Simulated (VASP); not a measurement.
A run of VASP 6.6.1:

Contents of INCAR:

```
SYSTEM = SiH14C20
PREC = Accurate ; ENCUT = 520
EDIFF = 1E-6 ; ISMEAR = -1
SIGMA = 0.02 ; LREAL = Auto
LASPH = .TRUE. ; NELM = 100
ALGO = Fast ; ISIF = 2
LWAVE = .FALSE. ; LCHARG = .FALSE.
GGA = PE ; IVDW = 12
NBANDS = 72
```

The input KPOINTS:

```
Automatic mesh
0
G
  2 2 1
  0 0 0
```

POSCAR

```
SiH14C20
1.0
    5.0487420000      0.0000000000      0.0000000000
    0.0000000000      5.0487420000      0.0000000000
    0.0000000000      0.0000000000     20.1355610000
H C Si
14 20 1
Direct
    0.4277897346      0.0000000000      0.0496633791
    0.0722160095      0.0000000000      0.0496633791
    0.9277954786      0.0000000000      0.0496633791
    0.5722217535      0.0000000000      0.0496633791
    0.4277897346      0.5000057440      0.0496633791
    0.0722160095      0.5000057440      0.0496633791
    0.9277954786      0.5000057440      0.0496633791
    0.5722217535      0.5000057440      0.0496633791
    0.9500782571      0.0848528208      0.2917971841
    0.2347515480      0.4373366672      0.2945088046
    0.7777581029      0.4506667205      0.2981689956
    0.5777280756      0.1563755882      0.3588775103
    0.2096165738     -0.0892103419      0.3524361700
    0.6074582540     -0.2848630411      0.2849337051
    0.2500028720      0.0000000000      0.0811847259
    0.7500086160      0.0000000000      0.0811847259
    0.2500028720      0.5000057440      0.0811847259
    0.7500086160      0.5000057440      0.0811847259
    0.2500028720      0.2500028720      0.1255092917
    0.7500086160      0.2500028720      0.1255092917
    0.2500028720      0.7500086160      0.1255092917
    0.7500086160      0.7500086160      0.1255092917
    0.0052290254      0.2698097863      0.1608745840
    0.5109787745      0.2788615461      0.1606113681
   -0.0043575211      0.7627246550      0.1596826629
    0.5047395965      0.7625265858      0.1630001767
   -0.0011091872      0.0398118977      0.2033069752
    0.4926771857      0.0364249154      0.1967464428
    0.0077445035      0.5038680923      0.2053680054
    0.5149401574      0.5107212846      0.2098228105
    0.2850611103      0.1102254780      0.2420344782
    0.7995457086      0.1196337622      0.2459628515
    0.2657097550      0.4023774635      0.2409716819
    0.7698947579      0.4273143686      0.2437677301
    0.4978467903     -0.0279475560      0.3071630336
```

Potentials or basis: VASP PAW PBE potentials, release 64 (H, C, Si).

Run with:

```bash
$ cat potpaw_PBE.64/H/POTCAR potpaw_PBE.64/C/POTCAR potpaw_PBE.64/Si/POTCAR > POTCAR
$ mpirun -np 1 vasp_std > vasp.out
```

Hardware: 1 thread of Intel(R) Xeon(R) Platinum 8375C CPU @ 2.90GHz (Ice Lake) (shared host).

**Question.** How long does it take, and how much memory?

**Answer.** Run time: 6.1 min on 1 thread of Intel(R) Xeon(R) Platinum 8375C CPU @ 2.90GHz (Ice Lake), with other jobs on the host, peak memory 0.54 GiB. Counts: scf iterations 25, k points 4.
